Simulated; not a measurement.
# SrHfN2: reading a single point

```xyz
4
Lattice="1.7412 3.0159 0.0000 -1.7412 3.0159 0.0000 -1.7412 1.0053 5.7557" Properties=species:S:1:pos:R:3 pbc="T T T"
N    -1.7412    3.0159    4.0767
N     0.0000    4.0212    1.6789
Hf    0.0000    2.0106    2.8778
Sr    0.0000    0.0000    0.0000
```

Single point with PBEsol, no spin polarisation. Cutoff 420 eV, PAW datasets, 10×10×10 Γ-centred k mesh, fermi-dirac filling (width 0.1 eV).

(1) What does the stress say?

(2) Where is the largest force?

(3) Is it stable against the elements?

(4) Describe some of the short contacts.

(5) Metal or insulator? Give the gap.

(6) Which element gives electrons and which takes them?

Origin: a known structure type with other elements, at an estimated volume, so it need not be a known compound.

## Answers

(1) The pressure is -12.1 GPa (compression positive), so with the atoms held at these fractions the cell would first shrink; the forces are large, so a full relaxation may end otherwise. The principal stresses -16.8, -16.8, -2.7 GPa differ, so its shape would change too.

(2) The largest is on N1 (and as large on other atoms): 1.04 eV/Å, components (0.00, 0.00, -1.04). It makes 59° with the line to a nearest neighbour, Hf3 at 2.34 Å.

(3) -1.40 eV an atom against the elements' usual phases (free molecules for gases, crystals otherwise, with no correction for O₂ or N₂), so it is bound against them; other compounds may still compete. Relaxing would lower it.

(4) N–Hf at 2.34 Å: least valence density 0.46 e/Å³ and ELF 0.27 there. N–Sr at 2.62 Å: least valence density 0.23 e/Å³ and ELF 0.13 there, a closed-shell (ionic or weak) contact. These are pseudo-fields; inside the PAW spheres they differ from the all-electron ones.

(5) The gap is 0.33 eV, indirect (the least direct gap found is 0.79 eV). A semilocal functional usually gives too small a gap.

(6) Bader charges in e: Sr +1.36, Hf +2.22, N -1.79. In the mean Hf gives up most and N takes most.

Run time: the run behind this (4 atoms in its input) needed 34 s of wall time on one thread (processor not recorded). The program was a development build.
